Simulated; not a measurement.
The structure comes from a relaxation in the same program, started in the zincblende type. Whether it is a known phase or the ground state wasn't checked. The listed cell was then made from it by scaling, straining or moving an atom.

TePt: DFT, PBE, PAW with the program's default frozen-core files, scalar-relativistic. What sets it apart from a plain run of this crystal: volume scaled by 0.98.

```yaml
crystal:
  lattice:
    - [0.0, 2.9953886092, 2.9953886092]
    - [2.9953886092, 0.0, 2.9953886092]
    - [2.9953886092, 2.9953886092, 0.0]
  atoms:
    - { symbol: Pt, position: [0.0, 0.0, 0.0] }
    - { symbol: Te, position: [0.25, 0.25, 0.25] }
kpoints:
  mp_grid: { grid: [9, 9, 9] }
scf:
  occupations: { method: fermi_dirac, width: 0.05 }
hamiltonian:
  xc: pbe
  pseudopotentials: { kind: paw }
output:
  forces: true
  stress: true
  eigenvalues: true
  efg: { contact_densities: true }
```

Output (standing set-up lines are left out):

```
Crystal: 2 atoms, lattice volume = 53.751 Å³
SCF iter   1: F=—  HF=-19503.162599 eV  |F-HF|=—  |Δ(HF+E_count)|=         —  Δρ=1.86e-3  dr2=2.79e-3  ethr=1.77e-3  ⟨swp⟩=6.0  Hψ=3636  notcnv=0
preconditioner: auto → LDOS  [metal: Δε(μ)=0.071 eV  Ē_g=8.927 eV  σ=0.050 eV  W_gap=0.34  n_scr=14 (ndim 8)  ℏωp=20.3 eV  f_vac=0.082  D(μ)=1.25/eV (n_scr^D=8)  β→1.0]
SCF iter   2: F=—  HF=-19503.162889 eV  |F-HF|=—  |Δ(HF+E_count)|=   2.89e-4  Δρ=5.11e-4  dr2=9.65e-5  ethr=8.20e-6  ⟨swp⟩=2.0  Hψ=1294  notcnv=0
SCF iter   3: F=—  HF=-19503.162885 eV  |F-HF|=—  |Δ(HF+E_count)|=   3.60e-6  Δρ=9.58e-5  dr2=6.79e-6  ethr=2.84e-7  ⟨swp⟩=2.2  Hψ=1070  notcnv=0
SCF iter   4: F=—  HF=-19503.162885 eV  |F-HF|=—  |Δ(HF+E_count)|=   4.61e-7  Δρ=4.59e-5  dr2=8.51e-7  ethr=2.00e-8  ⟨swp⟩=2.1  Hψ=1290  notcnv=0
SCF iter   5: F=—  HF=-19503.162884 eV  |F-HF|=—  |Δ(HF+E_count)|=   1.74e-7  Δρ=1.81e-5  dr2=1.20e-7  ethr=2.50e-9  ⟨swp⟩=2.3  Hψ=1320  notcnv=0
SCF iter   6: F=-19503.162884 eV  HF=-19503.162884 eV  |F-HF|=3.54e-9  |Δ(HF+E_count)|=   2.32e-8  Δρ=3.66e-6  dr2=5.54e-9  ethr=2.94e-10  ⟨swp⟩=5.3  Hψ=2909  notcnv=0
SCF 1 converged in 6 iterations: F = -19503.162884 eV  dr2 = 5.54e-9
  greatest PAW one-centre occupation: 1.000 electrons in one spin orbital (limit 2), on the Pt atom at site 0 (counted from 0), in its partial waves of l = 0
SCF converged after 6 iterations
Free energy (F): -19503.162884 eV
Harris-Foulkes:  -19503.162884 eV  (|F-HF|=3.54e-9)
Internal energy: -19503.151909 eV  (E = F + TS)
E sigma→0 (E₀):  -19503.157396 eV
Entropy (-TS):   -0.010976 eV (-5.488 meV/atom)
Fermi energy:    11.580891 eV
--- Per-component energies (eV) ---
  E_band       = -564.534354
  E_kinetic    = 820.226588
  E_local      = -3720.625508  (includes V_loc(G=0)·N_el)
  E_nonlocal   = -109.391599
  E_hartree    = 1761.692768
  E_xc         = -385.744804
  E_vxc        = -406.550730  (∫ρ·V_xc dr)
  E_paw        = -14118.273552  (= ΣΔE_a)
  E_vpaw       = -671.575464  (= ΣTr[D̂ρ^β])
  E_aug_tail   = -0.000034  (compensation charges beyond the density's cutoff)
  E_ewald      = -3751.035768
  E_smearing   = -0.010976  (= −TS)
  E_closure    = -0.000000  (closes the sum)
  Σ components = -19503.162884   (vs F -19503.162884, Δ=0.00e0)
--- Forces (eV/Å), atoms counted from 1 ---
  atom   1  Pt    -0.00000000    -0.00000000    -0.00000000
  atom   2  Te    -0.00000000     0.00000000     0.00000000
  max |Σ_I F_I| component: 2.13e-16 eV/Å
--- Stress (GPa, compression-positive) ---
        1.797261       0.000000       0.000000
        0.000000       1.797261      -0.000000
        0.000000      -0.000000       1.797261
  P = ⅓ Tr σ = 1.7973 GPa (17.973 kbar)
--- PAW observables at the nuclei: V_zz in 10²¹ V/m², potentials from the cell's mean, atoms counted from 1 ---
  atom   1  Pt V_zz =    +0.000000   η = 0.0000   by run symmetry: forbidden
            electrostatic potential = -16115.009602 V   contact ρ = 12084530.536088 e/Å³
  atom   2  Te V_zz =    -0.000000   η = 0.0000   by run symmetry: forbidden
            electrostatic potential = -8650.410512 V   contact ρ = 1468724.241631 e/Å³
--- Band table (eV; the first three rows and the last of 35) ---
  k-point 0: bands = ["-86.6583", "-40.9293", "-40.9293", "-40.9293", "-25.9841", "-25.9841", "-25.9841", "-25.9697", "-25.9697", "-1.3818", "6.5484", "6.5484", "6.5484", "8.6451", "8.6451", "13.3698", "14.1803", "14.1803", "14.1803", "17.2352", "17.2352"]
  k-point 1: bands = ["-86.6583", "-40.9295", "-40.9293", "-40.9293", "-25.9846", "-25.9842", "-25.9842", "-25.9697", "-25.9697", "-1.2911", "6.4486", "6.5898", "6.5898", "8.6302", "8.6302", "12.6642", "13.9280", "13.9280", "14.3454", "17.1733", "17.5026"]
  k-point 2: bands = ["-86.6583", "-40.9299", "-40.9294", "-40.9294", "-25.9858", "-25.9843", "-25.9843", "-25.9695", "-25.9695", "-1.0475", "6.2256", "6.6894", "6.6894", "8.6165", "8.6165", "11.2360", "13.3682", "13.3682", "14.4941", "17.7623", "18.0152"]
  k-point 34: bands = ["-86.6582", "-40.9304", "-40.9302", "-40.9297", "-25.9879", "-25.9860", "-25.9846", "-25.9692", "-25.9686", "-0.1898", "6.0635", "6.5623", "7.4735", "8.4904", "8.7417", "9.3423", "9.7198", "11.0126", "17.1796", "17.6384", "18.3600"]
```

The run behind this (2 atoms in its input) took 4.7 s of wall time on one thread (processor not recorded). The program was a development build.
